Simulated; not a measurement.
An ordered 4-atom cell of ScAlN2 on the wurtzite lattice (P3m1), relaxed with r2SCAN. Space group P3m1 (No. 156), trigonal; a = 3.322 Å, c = 5.167 Å in the conventional setting, 12.35 Å³ an atom. Al has 4 N at 1.88–1.98 Å; Sc has 4 N at 2.02–2.16 Å; N has 1 Al at 1.88 Å and 3 Sc at 2.02 Å; N has 3 Al at 1.98 Å and 1 Sc at 2.16 Å.

The axes x, y and z are those of this cell:
```yaml
crystal:
  lattice:
    - [3.32230, 0.00000, 0.00000]
    - [-1.66115, 2.87719, 0.00000]
    - [0.00000, 0.00000, 5.16664]
  atoms:
    - { symbol: Al, position: [0.33333, 0.66667, 0.99899] }
    - { symbol: Sc, position: [0.66667, 0.33333, 0.48570] }
    - { symbol: N, position: [0.33333, 0.66667, 0.36206] }
    - { symbol: N, position: [0.66667, 0.33333, 0.90325] }
```

Unstrained: PBE gives a direct gap of 3.213 eV at H. The r2SCAN gap is direct at H: 3.610 eV. HSE06 gives an indirect gap of 4.473 eV, from H to Γ; the least direct gap is 4.507 eV at H. Meshes: PBE 12×12×6, r2SCAN 12×12×6, HSE06 6×6×4. Strains are changes of length per length. After each strain the atoms were relaxed again with r2SCAN in this cell and within any symmetry left, so distortions that break it or need a larger cell weren't tested; points keep the names that they have in the unstrained zone. The calculation is spin-unpolarised, and the structure need not be a phase that has been made.

**Question.** Estimate what epitaxial -3.41 % in the xy plane, free normal strain +3.62 % does to the gap.

**Answer.** PBE: the gap goes from 3.213 to 2.874 eV (-0.339 eV). r2SCAN: the gap goes from 3.610 to 3.263 eV (-0.347 eV). HSE06: the gap goes from 4.473 to 4.149 eV (-0.325 eV); it turns from indirect (H → Γ) to direct (H); least and direct gap lie within 0.04 eV, so its kind isn't settled. The r2SCAN energy rises by 24.7 meV an atom.

**Question.** Estimate what biaxial -3.54 % in x and y, z held does to the gap.

**Answer.** PBE: the gap goes from 3.213 to 3.054 eV (-0.160 eV). r2SCAN: the gap goes from 3.610 to 3.451 eV (-0.159 eV). HSE06: the gap goes from 4.473 to 4.342 eV (-0.131 eV); it turns from indirect (H → Γ) to direct (H); least and direct gap lie within 0.04 eV, so its kind isn't settled. The r2SCAN energy rises by 41.7 meV an atom.

The meshes of the hybrids are coarse, so their gaps aren't converged to the digits shown.

Wall time of the runs with 4 atoms in the input: PBE single point (2 runs), 2.7 to 2.8 s each on 4 threads; PBE band structure, 5.2 s on 2 threads; r2SCAN single point (3 runs), 6.6 to 11 s each on 2 to 4 threads; PBE relaxation, 20 s on 2 threads; r2SCAN relaxation, 24 s on 2 threads; HSE06 single point (3 runs), 34 to 53 s each on 2 to 4 threads. They ran on Arm Neoverse V2 (where recorded). Launch command of the longest: `dft run input.yaml --threads 2 --pin off --max-ram 2211MiB --backend cpu --events-out ev --progress --plain --runs-dir out`. The times give a sense of scale, and aren't a controlled comparison. Some hosts were shared, and the program was a development build.
